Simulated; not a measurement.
**Relaxing gold (A15)**

Computed with DFT, revPBE, plane waves (420 eV) with PAW, scalar-relativistic. (PAW data from PBE, frozen cores regenerated.)

k-point mesh 5×5×5, Fermi-Dirac smearing 0.1 eV, no spin polarisation. Cell and atoms relax.

Starting structure:

```yaml
crystal:
  lattice:
    - [5.1382604225, 0.0, 0.0]
    - [0.0, 5.1382604225, 0.0]
    - [0.0, 0.0, 5.1382604225]
  atoms:
    - { symbol: Au, position: [0.0, 0.0, 0.0] }
    - { symbol: Au, position: [0.5, 0.5, 0.5] }
    - { symbol: Au, position: [0.25, 0.0, 0.5] }
    - { symbol: Au, position: [0.75, 0.0, 0.5] }
    - { symbol: Au, position: [0.5, 0.25, 0.0] }
    - { symbol: Au, position: [0.5, 0.75, 0.0] }
    - { symbol: Au, position: [0.0, 0.5, 0.25] }
    - { symbol: Au, position: [0.0, 0.5, 0.75] }
hamiltonian:
  xc: revpbe
  pseudopotentials:
    kind: paw
    paw:
      Au: "pseudopotentials/Au.paw"
basis:
  ecutwfc: 420
  fft_grid_basis: typed
kpoints:
  mp_grid: { grid: [5, 5, 5], shift: [0, 0, 0] }
magnetization:
  spin_polarized: false
scf:
  occupations: { method: fermi_dirac, width: 0.1 }
relax:
  max_steps: 60
  f_tol: 0.01
  cell: {}
```

The pressure at the start is 18.3 GPa. By how much does the volume change?

From 16.96 to 19.00 Å³ per atom, 12.0 %. The final cell has a = 5.337 Å.

How much energy does the relaxation gain?

102.6 meV per atom.

The revPBE relaxation behind this (8 atoms in its input) needed 6.7 s (wall time) on 4 threads of AMD EPYC 7R13 (Zen 3), with a peak memory of 0.67 GiB. The command was `dft run input.yaml --threads 4 --pin off --max-ram 8192MiB --backend cpu --events-out ev --progress --plain --runs-dir out`. The host was shared, so the time is rough. The program was a development build.
